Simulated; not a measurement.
## BaMgF$_{4}$: zone-centre modes

The calculation used DFT PBE, scalar-relativistic, plane waves, PAW. Plane waves to 420 eV; Γ-centred k mesh 4×4×4; fixed occupations. No spin polarisation. Phonons by linear response, acoustic sum rule imposed.

The cell, relaxed at this level:
```yaml
crystal:
  lattice:
    - [-4.00674, 4.00674, 3.63889]
    - [4.00674, -4.00674, 3.63889]
    - [4.00674, 4.00674, -3.63889]
  atoms:
    - { symbol: Ba, position: [0.00000, 0.00000, 0.00000] }
    - { symbol: Ba, position: [0.75000, 0.25000, 0.50000] }
    - { symbol: Mg, position: [0.50000, 0.50000, 0.00000] }
    - { symbol: Mg, position: [0.25000, 0.75000, 0.50000] }
    - { symbol: F, position: [0.50232, 0.32638, 0.17594] }
    - { symbol: F, position: [0.07638, 0.40044, 0.32406] }
    - { symbol: F, position: [0.15044, 0.32638, 0.82406] }
    - { symbol: F, position: [0.07638, 0.75232, 0.67594] }
    - { symbol: F, position: [0.24768, 0.92362, 0.32406] }
    - { symbol: F, position: [0.67362, 0.49768, 0.82406] }
    - { symbol: F, position: [0.59956, 0.92362, 0.67594] }
    - { symbol: F, position: [0.67362, 0.84956, 0.17594] }
```

The cell was found from a structure generator's guess, not taken from experiment. Spin–orbit coupling is left out, which matters for heavy elements.

Question: Is this structure stable against zone-centre distortions?

Answer: Yes, at Γ: no optical mode is imaginary. Strains and other wave vectors aren't tested by this run.

Question: List the optical modes at Γ without the LO field (i marks imaginary ones).

Answer:
| frequency (cm⁻¹) | degeneracy | IR intensity of the level ((D/Å)²/amu) |
| --- | --- | --- |
| 59 | 1 | 0.00 |
| 70 | 2 | 0.00 |
| 85 | 1 | 0.00 |
| 87 | 1 | 0.00 |
| 95 | 1 | 0.00 |
| 106 | 2 | 0.00 |
| 121 | 2 | 6.54 |
| 156 | 1 | 0.00 |
| 157 | 1 | 8.51 |
| 158 | 2 | 0.00 |
| 160 | 2 | 7.75 |
| 177 | 1 | 0.00 |
| 184 | 2 | 1.36 |
| 205 | 1 | 0.00 |
| 250 | 2 | 0.00 |
| 259 | 1 | 0.00 |
| 270 | 1 | 1.51 |
| 290 | 1 | 0.00 |
| 452 | 1 | 0.00 |
| 462 | 1 | 0.00 |
| 482 | 2 | 25.35 |
| 495 | 2 | 0.00 |
| 553 | 1 | 13.93 |
| 558 | 1 | 0.00 |

The PBE phonon run behind this took 4 min of wall time on 3 threads of Intel Xeon 6975P-C (Granite Rapids), with a peak memory of 2.4 GiB. Command: `dft run input.yaml --threads 3 --pin off --max-ram 7680MiB --backend cpu --events-out ev --progress --plain --runs-dir out`. The host was shared, and the program was a development build.
